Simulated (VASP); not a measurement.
# WS₂: relaxation of the cell

WS₂, P6_3/mmc (no. 194), 6 atoms in the cell. PBE; PAW potentials W_sv, S (PBE set).

The cell is changed on purpose: volume scaled by 1.03.

What the run is for: cell; Relaxation passes: 3.

## Input

INCAR.step1:
```
SYSTEM = WS2
ALGO = Normal
EDIFF = 1E-7
EDIFFG = -0.005
EFERMI = MIDGAP
ENCUT = 690
GGA = PE
GGA_COMPAT = .FALSE.
IBRION = 2
ISIF = 3
ISMEAR = 0
KPAR = 2
LASPH = .TRUE.
LCHARG = .FALSE.
LREAL = .FALSE.
LWAVE = .FALSE.
NELM = 120
NELMIN = 4
NSW = 80
POTIM = 0.5
PREC = Accurate
SIGMA = 0.03
```

INCAR.step4, as INCAR.step1 but for:
```
- EDIFFG = -0.005
- IBRION = 2
- ISIF = 3
- NELMIN = 4
- NSW = 80
- POTIM = 0.5
+ ISIF = 2
```

KPOINTS:
```
Automatic mesh
0
Gamma
  10 10 3
  0 0 0
```

POSCAR.step1:
```
WS2
1.0
    3.2114871963      0.0000000000      0.0000000000
   -1.6057435981      2.7812294959      0.0000000000
    0.0000000000      0.0000000000     12.6237704256
W S
2 4
Direct
    0.6666666667      0.3333333333      0.7500000000
    0.3333333333      0.6666666667      0.2500000000
    0.6666666667      0.3333333333      0.3750000000
    0.3333333333      0.6666666667      0.8750000000
    0.6666666667      0.3333333333      0.1250000000
    0.3333333333      0.6666666667      0.6250000000
```

Commands (each step's output is kept before the next begins):
```
cat potpaw_PBE.64/W_sv/POTCAR potpaw_PBE.64/S/POTCAR > POTCAR
cp INCAR.step1 INCAR
cp POSCAR.step1 POSCAR
mpirun -np 2 vasp_std > vasp.out
cp CONTCAR POSCAR
mpirun -np 2 vasp_std > vasp.out
cp CONTCAR POSCAR
mpirun -np 2 vasp_std > vasp.out
cp CONTCAR POSCAR
cp INCAR.step4 INCAR
mpirun -np 2 vasp_std > vasp.out
```

## Result

- Volume (A^3): 127.298
- Pressure left (GPa): 0.00
- Ionic steps: 58
- SCF steps in all: 506

Ionic steps, some left out, the passes one after another, each with its plane waves set up anew:

| Energy (eV) | Largest force (eV/A) | Volume (A^3/atom) | Pressure (GPa) | SCF steps |
|---|---|---|---|---|
| -47.28270 | 0.3681 | 18.7923 | -2.25 | 17 |
| -47.29932 | 0.0537 | 18.5368 | 0.36 | 11 |
| -47.30869 | 0.1994 | 18.6056 | 0.42 | 10 |
| -47.32699 | 0.1382 | 18.9285 | 0.30 | 10 |
| -47.35300 | 0.2241 | 20.3989 | 0.62 | 13 |
| -47.35965 | 0.0080 | 20.8325 | -0.64 | 10 |
| -47.36335 | 0.0155 | 20.8408 | 0.03 | 10 |
| -47.36337 | 0.0096 | 20.8424 | 0.04 | 5 |
| -47.36340 | 0.0064 | 20.8499 | 0.11 | 7 |
| -47.36346 | 0.0092 | 20.8748 | 0.08 | 8 |
| -47.36401 | 0.0047 | 21.2342 | -0.10 | 9 |
| -47.36408 | 0.0019 | 21.1821 | -0.02 | 8 |
| -47.36410 | 0.0112 | 21.2011 | -0.06 | 7 |
| -47.36412 | 0.0099 | 21.2067 | -0.00 | 7 |
| -47.36413 | 0.0003 | 21.2069 | 0.04 | 4 |
| -47.36414 | 0.0002 | 21.2118 | 0.02 | 7 |
| -47.36562 | 0.0001 | 21.2118 | 0.03 | 17 |
| -47.36562 | 0.0125 | 21.2237 | -0.05 | 8 |
| -47.36563 | 0.0049 | 21.2164 | 0.00 | 7 |
| -47.36563 | 0.0048 | 21.2164 | 0.00 | 17 |

The volume after each pass is 21.2118, 21.2164, 21.2164 A^3/atom.

Limits: The layers (or molecules) are held by dispersion, which PBE lacks or has only in part, so their distance isn't the crystal's.

VASP 6.6.1 took 1422 s on 2 cores (Intel Xeon 6975P-C (Granite Rapids)), a shared host.
